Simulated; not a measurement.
# What a trial cell of Al₂O₅ relaxes into

All numbers below come from DFT PBE, scalar-relativistic, plane waves, PAW. Cutoff 420 eV, Gaussian smearing, Γ-centred meshes. Cell and atoms relax first on a coarse mesh, the cell is then made exact in the group found at 0.06 to 0.08 Å, and last on a converged mesh; the steps can't lower the symmetry of their start. No spin polarisation.

The guess for Al₂O₅ was made by a generator: species swapped into a database cell of V2O5 (C2/m, No. 12), with Al on the V sites. The dimensions are guesses.

```cif
data_structure
_symmetry_space_group_name_H-M 'P 1'
_symmetry_Int_Tables_number 1
_cell_length_a 6.3646
_cell_length_b 6.3646
_cell_length_c 4.9061
_cell_angle_alpha 98.010
_cell_angle_beta 98.010
_cell_angle_gamma 27.607
_cell_volume 91.14
loop_
_atom_site_label
_atom_site_type_symbol
_atom_site_fract_x
_atom_site_fract_y
_atom_site_fract_z
_atom_site_occupancy
Al1 Al 0.13780 0.13780 0.89670 1
Al2 Al 0.86220 0.86220 0.10330 1
O1 O 0.00000 0.00000 0.00000 1
O2 O 0.60940 0.60940 0.63300 1
O3 O 0.39060 0.39060 0.36700 1
O4 O 0.30260 0.30260 0.84600 1
O5 O 0.69740 0.69740 0.15400 1
```

The zero of energy is the elements' standard structures at the same level (O₂ as a molecule); no fitted shifts are applied.

Q: Which structure results?

A: The symmetry stays C2/m (No. 12). The volume per atom shrinks by 26.2 %, from 13.0 to 9.6 Å³. The shortest distance goes from 1.85 Å (Al–O) to 1.47 Å (O–O). The end holds O–O pairs (shortest 1.47 Å, as in peroxide). The end is written in a standard setting, so origin, axes and order of atoms can differ from the start's. Conventional cell: a = 11.788 Å, b = 3.050 Å, c = 3.742 Å, β = 91.6°. Around Al lie 1 O at 1.69 Å, 2 O at 1.91 Å and 3 O at 2.04–2.09 Å; around O on a site of symmetry 2/m lie 2 Al at 1.69 Å; around O on a site of symmetry m lie 1 O at 1.47 Å and 2 Al at 1.91 Å; around O on a second site of symmetry m lie 1 O at 1.47 Å and 3 Al at 2.04–2.09 Å.

```yaml
crystal:
  lattice:
    - [5.89419, -1.52507, 0.00000]
    - [5.89419, 1.52507, 0.00000]
    - [-0.10461, 0.00000, 3.74033]
  atoms:
    - { symbol: Al, position: [0.13590, 0.13590, 0.15516] }
    - { symbol: Al, position: [0.86410, 0.86410, 0.84484] }
    - { symbol: O, position: [0.00000, 0.00000, 0.00000] }
    - { symbol: O, position: [0.63567, 0.63567, 0.46062] }
    - { symbol: O, position: [0.36433, 0.36433, 0.53938] }
    - { symbol: O, position: [0.30872, 0.30872, 0.18142] }
    - { symbol: O, position: [0.69128, 0.69128, 0.81858] }
```

Q: Give its energy and gap.

A:

| Property | Result |
| --- | --- |
| Formation energy | −1.679 eV/atom |
| Gap on the 10×10×8 mesh of the 7-atom cell | 1.44 eV |

The last run used Gaussian smearing of 0.02 eV. Kohn–Sham gaps at this level usually fall short of measured ones. A structure relaxed within its symmetry needn't be a true minimum. Another cell of the same search, in P1, lies 0.32 eV/atom lower, so this cell isn't the stable form at this level.

Cost: 3 of the runs behind this (PBE cell relaxation; inputs of 7 to 21 atoms) needed 37 s to 6.2 min of wall time each, on 1 to 4 threads of Intel Xeon 6975P-C (Granite Rapids). Launch command of the longest: `dft run input.yaml --threads 4 --pin off --max-ram 10240MiB --backend cpu --events-out ev --progress --plain --runs-dir out`. The hosts were shared, and the program was a development build.
